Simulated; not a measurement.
# BaHfGe: reading a single point

```xyz
6
Lattice="4.8091 0.0573 0.0198 -2.3549 3.9093 -0.1451 0.0397 -0.3122 8.6346" Properties=species:S:1:pos:R:3 pbc="T T T"
Ba    2.4296    3.6490    8.4997
Ba    2.4706    3.8043    4.1440
Ge    0.1563    2.4372    6.4499
Ge    2.3345    1.2136    2.1195
Hf    0.0858    2.5034    2.1185
Hf    2.3583    1.0810    6.4603
```

Single point with PBE, no spin polarisation. Cutoff 420 eV, PAW datasets, 4×5×2 (shifted by 0.5, 0, 0 steps) k mesh, fermi-dirac filling (width 0.1 eV).

(1) Where is the largest force?

(2) Is it stable against the elements?

(3) Metal or insulator?

(4) Describe some of the short contacts.

Origin: a known structure type with other elements, at an estimated volume, so it need not be a known compound. Caveats: the k mesh is coarse if the cell is a metal; atoms or cell far from equilibrium.

## Answers

(1) The largest is on Ge3: 1.57 eV/Å, components (-1.34, -0.82, -0.13). It makes 118° with the line to a nearest neighbour, Hf6 at 2.56 Å.

(2) 0.18 eV an atom against the elements' usual phases (free molecules for gases, crystals otherwise, with no correction for O₂ or N₂), so at this geometry it isn't bound against them. Relaxing would lower it.

(3) It is a metal, with about 6.8 states/eV a cell as the mean within 0.25 eV of the Fermi level, mostly Hf d (69 %).

(4) Ge–Hf at 2.56 Å: least valence density 0.45 e/Å³ and ELF 0.42 there. Ba–Hf at 3.28 Å: least valence density 0.14 e/Å³ and ELF 0.12 there. Ba–Ge at 3.29 Å: least valence density 0.15 e/Å³ and ELF 0.15 there. These are pseudo-fields; inside the PAW spheres they differ from the all-electron ones.

Time and hardware: the run behind this (6 atoms in its input) took 17 s (wall time) on one thread (processor not recorded). The program was a development build.
